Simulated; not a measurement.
# HgO: a single-point run

The task is a single-point run on HgO. The structure is shown as the input types it. The cell is built on a prototype (rocksalt) and needn't be the phase found in nature.

Program: an electronic-structure code. Level of theory: density functional or hybrid calculation with the settings of its input, plane waves (as first typed). These are calculated values, not measurements.

1 further run of the same task is left out (for a known fault of the program).

## 1. The structure to begin with

Symmetry: Fm-3m, No. 225, cubic system. The conventional cell has a = 4.857 Å, b = 4.857 Å, c = 4.857 Å, α = 90.00°, β = 90.00°, γ = 90.00°. Hg (site symmetry m-3m) is surrounded by 6 O at 2.43 Å. O (site symmetry m-3m) is surrounded by 6 Hg at 2.43 Å.

As a file:

```
Hg O
1.0
     0.00000    2.42835    2.42835
     2.42835    0.00000    2.42835
     2.42835    2.42835    0.00000
Hg O
1 1
Direct
  0.00000 0.00000 0.00000
  0.50000 0.50000 0.50000
```

## 2. The calculation

Contents of input.yaml:

```yaml
crystal:
  lattice:
    - [0.0, 2.4283474798, 2.4283474798]
    - [2.4283474798, 0.0, 2.4283474798]
    - [2.4283474798, 2.4283474798, 0.0]
  atoms:
    - { symbol: Hg, position: [0.0, 0.0, 0.0] }
    - { symbol: O, position: [0.5, 0.5, 0.5] }
kpoints:
  mp_grid: { grid: [6, 6, 6] }
hamiltonian:
  xc: pbe
scf:
  occupations: { method: gaussian, width: 1.5 }
  n_extra_bands: 4
output:
  forces: true
  stress: true
  eigenvalues: true
```

The run is started by

```bash
> dft run input.yaml --threads 4 --pin off --max-ram 3686MiB --backend cpu --events-out ev --progress --plain --runs-dir out
```

Q: Will this input give a usable result? If not, why, and what should change?

The run converged and reported no error. Convergence says nothing about whether the input makes sense.

In the input, scf.occupations.method is gaussian; scf.occupations.width is 1.5. The width is far wider than usual, so occupations near the Fermi level are blurred and the entropy term grows.

The test: set scf.occupations.method to fermi_dirac and scf.occupations.width to 0.02.

Timing: of two timed runs behind this (inputs of 2 atoms), the shorter needed 0.49 s of wall time and the longer 0.69 s, on 4 threads (processor not recorded). Among them: PBE single point, 0.69 s. The program was a development build.
